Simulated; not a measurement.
**RbBr: a single-point run**

The task is a single-point run on RbBr. The structure is shown as the input types it.

Method: density functional or hybrid calculation with the settings of its input, plane waves (as first typed).

1 further run of the same task is left out (it didn't finish).

### 1 Starting point

Symmetry: Fm-3m, No. 225, cubic system. The conventional cell has a = 6.922 Å, b = 6.922 Å, c = 6.922 Å, α = 90.00°, β = 90.00°, γ = 90.00°. Around Rb (site symmetry m-3m) lie 6 Br at 3.46 Å. Around Br (site symmetry m-3m) lie 6 Rb at 3.46 Å.

Coordinates:

```xyz
2
Lattice="0.0000 3.4608 3.4608 3.4608 0.0000 3.4608 3.4608 3.4608 0.0000" Properties=species:S:1:pos:R:3 pbc="T T T"
Rb    0.0000    0.0000    0.0000
Br    3.4608    3.4608    3.4608
```

### 2 The run

File input.yaml:

```yaml
crystal:
  lattice:
    - [0.0, 3.4608261073, 3.4608261073]
    - [3.4608261073, 0.0, 3.4608261073]
    - [3.4608261073, 3.4608261073, 0.0]
  atoms:
    - { symbol: Rb, position: [0.0, 0.0, 0.0] }
    - { symbol: Br, position: [0.5, 0.5, 0.5] }
kpoints:
  mp_grid: { grid: [4, 4, 4] }
hamiltonian:
  xc: pbe
scf:
  occupations: { method: fixed }
  n_extra_bands: 4
  convergence: { dr2_threshold: 0.01 }
  max_iter: 57
output:
  forces: true
  stress: true
  eigenvalues: true
```

Run with:

```bash
$ dft run input.yaml --threads 4 --pin off --max-ram 3686MiB --backend cpu --events-out ev --progress --plain --runs-dir out
```

What happens when this is run?

The program finished normally, with warnings (force scf threshold loose, stress scf threshold loose). Its log warns: «scf.convergence.dr2_threshold = 1e-2 eV is looser than this run's default, which is 1e-7 eV or tighter. The error in the forces grows as the threshold's square root ...»

The threshold asked is loose, but the program put off the close and ended at dr2 = 4.6e-8, so little accuracy was lost here.

Run again and compare: delete scf.convergence.dr2_threshold (the default then holds).

Of two timed runs behind this (inputs of 2 atoms), the shorter took 0.67 s of wall time and the longer 0.76 s, on 4 threads of Arm Neoverse N1. For example: PBE single point, 0.67 s. The hosts were shared with other jobs. The program was a development build.
